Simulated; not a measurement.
Method: DFT PBE, scalar-relativistic, plane waves, PAW. Plane waves to 420 eV, a 6×6×6 mesh through Γ for the 4-atom cell and 0.02 eV Gaussian smearing; no spin polarisation.

The zero of energy is the elements' standard structures at the same level (F₂ as a molecule); no fitted shifts are applied.

Task: Find a candidate cubic wide-gap insulator made of F and Sc, with a gap near 6.1 eV, a formation energy near −3.97 eV/atom and about 17 Å³ per atom, in a cell of 4 atoms.

Result: ScF3, space group Pm-3m (No. 221). Around Sc lie 6 F at 2.03 Å; F is surrounded by 2 Sc at 2.03 Å.

Space group Pm-3m (No. 221). a = 4.063 Å, b = 4.063 Å, c = 4.063 Å, α = 90.00°, β = 90.00°, γ = 90.00°
```
atom  site  symmetry       x       y       z
  Sc    1b      m-3m  0.5000  0.5000  0.5000
   F    3c    4/mm.m  0.0000  0.5000  0.5000
```

The volume per atom is 16.77 Å³. The density is 2.52 g/cm³. The formation energy is −3.968 eV/atom and the gap on the 6×6×6 mesh of the 4-atom cell is 6.15 eV.

It comes from a database structure that was distorted and then relaxed. Other answers may fit too; this one was computed.

Kohn–Sham gaps at this level usually fall short of measured ones. A structure relaxed within its symmetry needn't be a true minimum.

Wall-clock times with 4 atoms in the input, where recorded: PBE single point, 3.1 s; PBE cell relaxation (2 runs), 6.7 to 51 s each. They ran on one thread of Arm Neoverse V2. This isn't a like-for-like benchmark. The hosts were shared, so the times are rough. The program was a development build.
